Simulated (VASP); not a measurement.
The system is TiI2.

```xyz
3
Lattice="0.0000 3.6670 3.6670 3.6670 0.0000 3.6670 3.6670 3.6670 0.0000" Properties=species:S:1:pos:R:3 pbc="T T T"
Ti    0.0000    0.0000    0.0000
I     1.8335    1.8335    1.8335
I     5.5006    5.5006    5.5006
```

The cell comes from a database or a generator and needn't be the stable form of this composition.

* Program: VASP 6.6.1
* Task: relaxation of cell and atoms
* Functional: PBE
* Dispersion: TS
* Potentials or basis: VASP PAW PBE potentials, release 64 (Ti_sv, I)
* Cutoff: 600 eV
* k mesh: 6 × 6 × 6
* Occupations: fermi-dirac, width 0.05 eV
* Spin: no spin polarisation

At the start: pressure -4.6 GPa; volume 32.87 Å³/atom.

Where does the relaxation end?

Over 5 steps the energy falls by 74.2 meV/atom and the volume is 28.40 Å³/atom (-13.6 %); space group Fm-3m (No. 225, to 0.05 Å).

Step by step:
```tsv
step	energy change (eV)	largest force (eV/Å)	pressure (GPa)	volume (Å³)
1	0.0000	0.0000	-4.55	98.62
2	-0.2219	0.0000	-0.36	85.89
3	-0.2227	0.0000	-0.04	85.21
4	-0.2225	0.0000	0.11	84.96
5	-0.2227	0.0000	-0.02	85.20
```

Final structure:
```
CELL_PARAMETERS angstrom
0.00000 3.49252 3.49252
3.49252 0.00000 3.49252
3.49252 3.49252 0.00000
ATOMIC_POSITIONS crystal
Ti 0.00000 0.00000 0.00000
I 0.25000 0.25000 0.25000
I 0.75000 0.75000 0.75000
```

Caveat: atom-pairwise D2, TS and ULG terms overbind metals; pairwise dispersion overbinds metals, which lowers pressure and volume.

Run time: the VASP run behind this (3 atoms in its input) needed 78 s on one MPI rank of Intel Xeon 6975P-C (Granite Rapids). The command was `mpirun -np 1 vasp_std > vasp.out`. The host was shared, so the time is rough.
